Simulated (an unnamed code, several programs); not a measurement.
ZnSnN2, ordered on the wurtzite lattice (P3m1) with 4 atoms a cell, relaxed with r2SCAN in the unnamed code (plane waves, PAW): the symmetry is P3m1 (No. 156, trigonal); conventional cell a = 3.388 Å, c = 5.465 Å, 13.58 Å³ an atom. Around Zn lie 4 N at 2.03–2.10 Å; around Sn lie 4 N at 2.02–2.11 Å; around N lie 1 Zn at 2.10 Å and 3 Sn at 2.11 Å; around N lie 1 Sn at 2.02 Å and 3 Zn at 2.03 Å. The cell was then scaled with its shape and fractional coordinates held, which makes it stiffer than a relaxed compression. The structure was generated, not taken from experiment, and needn't be the ground state; spin polarisation is off.

| V (Å³/atom) | E (meV/atom) |
| --- | --- |
| 12.769 | 26.18 |
| 13.177 | 6.16 |
| 13.584 | 0.00 |
| 14.399 | 21.05 |

**Question.** Pass a cubic E = c₀ + c₁u + c₂u² + c₃u³, with u = V − 13.482 Å³, through these points.

**Answer.** c₀ = 0.36, c₁ = -7.249, c₂ = 37.076, c₃ = -4.9783 (meV and Å³).

**Question.** Where is the minimum, and what bulk modulus follows?

**Answer.** dE/du = 0 at u = +0.100, so V₀ = 13.58 Å³. B = V₀ d²E/dV² = 13.58 × (2c₂ + 6c₃u) = 13.58 × 71.172 = 967 meV/Å³, and 1 meV/Å³ is 0.16022 GPa: 155 GPa. A third-order Birch-Murnaghan fit to all five points gives 13.58 Å³ and 153 GPa.

**Question.** Predict the energy and the pressure at the withheld volume, 13.992 Å³.

**Answer.** With u = +0.510: E ≈ 5.65 meV and P = −dE/dV ≈ -4.28 GPa. The run gives 5.57 meV and, from its stress, -4.25 GPa.

Cost: 5 of the runs behind this (r2SCAN single point; inputs of 4 atoms) needed 6.9 to 8.6 s of wall time each (median 7.1 s), on 2 threads of Arm Neoverse V1. Launch command: `dft run input.yaml --threads 2 --pin off --max-ram 2764MiB --backend cpu --events-out ev --progress --plain --runs-dir out`. The hosts were shared, and the unnamed code was a development build.
